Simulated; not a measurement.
## InP (wurtzite) under strain

InP in the wurtzite structure, relaxed with r2SCAN in a plane-wave code. It is hexagonal, P6_3mc (No. 186); conventional cell a = 4.170 Å, c = 6.845 Å, 25.77 Å³ an atom. In has 4 P at 2.56 Å; P has 4 In at 2.56 Å.

The axes x, y and z are those of this cell:
```
CELL_PARAMETERS angstrom
4.17026 0.00000 0.00000
-2.08513 3.61155 0.00000
0.00000 0.00000 6.84488
ATOMIC_POSITIONS crystal
In 0.33333 0.66667 0.00025
In 0.66667 0.33333 0.50025
P 0.33333 0.66667 0.37475
P 0.66667 0.33333 0.87475
```

Unstrained: The PBE gap is direct at Γ: 0.647 eV. r2SCAN gives a direct gap of 1.096 eV at Γ. HSE06 gives a direct gap of 1.418 eV at Γ. Meshes: PBE 12×12×4, r2SCAN 12×12×4, HSE06 6×6×4. Strains are changes of length per length. After each strain the atoms were relaxed again with r2SCAN within the symmetry that the strain leaves, so tilts or polar shifts that break it weren't tested; points keep the names that they have in the unstrained zone. Simulation only: spin-unpolarised, and no claim that this is the phase found in nature.

Changes of the least gap in eV (an overlap counts as a negative gap):
```json
{"strain": "epitaxial +0.5 % in the xy plane, free normal strain -0.28 %", "volume change (%)": "+0.7", "space group": "P6_3mc", "PBE": "-0.018", "r2SCAN": "-0.018", "HSE06": "-0.020", "energy rise, r2SCAN (meV/atom)": "0.6"}
{"strain": "uniaxial +3.0 % along z", "volume change (%)": "+3.0", "space group": "P6_3mc", "PBE": "-0.267", "r2SCAN": "-0.294", "HSE06": "-0.302", "energy rise, r2SCAN (meV/atom)": "9.5"}
{"strain": "isotropic -4.0 % on every length", "volume change (%)": "-11.5", "space group": "P6_3mc", "PBE": "+0.682", "r2SCAN": "+0.726", "HSE06": "+0.752", "energy rise, r2SCAN (meV/atom)": "90.2"}
```

Epitaxial +0.5 % in the xy plane, free normal strain -0.28 %. HSE06: the gap goes from 1.418 to 1.398 eV (-0.020 eV); with r2SCAN the top three valence levels at Γ, grouped 2+1 from the top over 108 meV, become 2+1 over 60 meV. Stress change with r2SCAN, compression positive: xx -0.71, yy -0.71, zz +0.02 GPa.

Uniaxial +3.0 % along z, other directions held. HSE06: the gap goes from 1.418 to 1.116 eV (-0.302 eV); with r2SCAN the top three valence levels at Γ, grouped 2+1 from the top over 108 meV, become 2+1 over 277 meV. Stress change with r2SCAN, compression positive: xx -0.93, yy -0.93, zz -3.82 GPa.

Isotropic -4.0 % on every length. HSE06: the gap goes from 1.418 to 2.170 eV (+0.752 eV); with r2SCAN the top three valence levels at Γ, grouped 2+1 from the top over 108 meV, become 2+1 over 138 meV. Stress change with r2SCAN, compression positive: xx +10.83, yy +10.83, zz +11.20 GPa. For HSE06, dE_g/d ln V = -6.1 eV over this step.

No spin-orbit coupling is included; it can move band edges with weight on the heavy atoms by tenths of an eV.

The meshes of the hybrids are coarse, so their gaps aren't converged to the digits shown.

The splittings at Γ are without spin-orbit coupling, which regroups them where it is of like size or larger.

Wall-clock times with 4 atoms in the input: PBE single point (4 runs), 2.7 to 3.4 s each; r2SCAN single point (4 runs), 5.7 to 8.1 s each; HSE06 single point (4 runs), 82 to 90 s each. They ran on 2 threads (processor not recorded). Launch command: `dft run input.yaml --threads 2 --pin off --max-ram 2211MiB --backend cpu --events-out ev --progress --plain --runs-dir out`. Each time covers all that its run computed. The program was a development build.
